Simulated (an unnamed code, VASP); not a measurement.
Two plane-wave programs on Hf2N

INCAR

```
PREC = Accurate
ENCUT = 600
EDIFF = 1E-6
ISMEAR = -1
SIGMA = 0.05
LREAL = F
LASPH = T
NELM = 80
ALGO = Normal
ISIF = 3
LWAVE = F
LCHARG = F
IBRION = 2
NSW = 60
EDIFFG = -0.02
```

File KPOINTS:

```
Automatic mesh
0
Gamma
  10 10 5
```

The input POSCAR:

```
Hf2N
1.0
    3.0801700000      0.0000000000      0.0000000000
   -1.5400800000      2.6675000000      0.0000000000
    0.0000000000      0.0000000000      5.8821000000
Hf N
2 1
Direct
    0.0000000000      0.0000000000      0.7474300000
    0.0000000000      0.0000000000      0.2525700000
    0.6666700000      0.3333300000      0.5000000000
```

input.yaml

```yaml
crystal:
  lattice:
    - [3.08017, 0.0, 0.0]
    - [-1.54008, 2.6675, 0.0]
    - [0.0, 0.0, 5.8821]
  atoms:
    - { symbol: Hf, position: [0.0, 0.0, 0.74743] }
    - { symbol: Hf, position: [0.0, 0.0, 0.25257] }
    - { symbol: "N", position: [0.66667, 0.33333, 0.5] }
hamiltonian:
  xc: lda
  pseudopotentials: { kind: paw }
kpoints:
  mp_grid: { grid: [10, 10, 5] }
scf:
  occupations: { method: fermi_dirac, width: 0.05 }
output:
  forces: true
  stress: true
  eigenvalues: true
relax:
  f_tol: 0.01
  max_steps: 40
  cell: { stress_tol: 0.05 }
```

The cell was built by a generator and needn't be a form met in nature.

Alike in both runs: task relaxation of cell and atoms; functional LDA; k mesh 10 × 10 × 5; occupations fermi-dirac, width 0.05 eV; no spin polarisation.

|  | VASP | unnamed code |
| --- | --- | --- |
| version | VASP 6.6.1 | unnamed code |
| potentials or method | VASP PAW LDA potentials, release 64 (Hf_pv, N) | unnamed-code PAW |
| plane-wave cutoff (eV) | 600 | 420 |
| valence electrons in the cell | 25 | 57 |

|  | VASP | unnamed code | unnamed code less VASP |
| --- | --- | --- | --- |
| gap on the k mesh at the Fermi level, each at its own relaxed structure (eV) | none | none | - |
| relaxed volume (Å³/atom) | 15.01 | 15.06 | +0.043 |
| relaxed cell length with the largest relative difference (Å) | 5.715 | 5.726 | +0.0117 |
| energy change over the relaxation (meV/atom) | -38 | -35 | +3.1 |

A gap of «none» marks a metal or a gap that the smearing closes. The two sets of potentials don't hold the same shells in valence.

Caveats: the plane-wave basis is chosen anew once the cell has moved, so the energies of steps on either side of that aren't comparable (unnamed code); the pressure holds a Pulay correction of +0.3 GPa for the finite cutoff (unnamed code); the PAW data sets come from PBE, with cores solved anew for the run's functional, which leaves a small shift of forces and pressure (unnamed code). The runs have no spin-orbit coupling, so splittings on Hf are missing.

How long it took:

|  | VASP | unnamed code |
| --- | --- | --- |
| wall time | not given | 28 s |
| run on | 1 core | 2 threads |
| processor | Intel Xeon Platinum 8488C (Sapphire Rapids) | Arm Neoverse V2 |
| launch command | `mpirun -np 1 vasp_std > vasp.out` | `dft run input.yaml --threads 2 --pin off --max-ram 5632MiB --backend cpu --events-out ev --progress --plain --runs-dir out` |

Each run was timed once on a host shared with other jobs, which can slow it. The unnamed code's time covers its whole relaxation, of 8 steps. The unnamed code was a development build. These times show the scale of the cost.
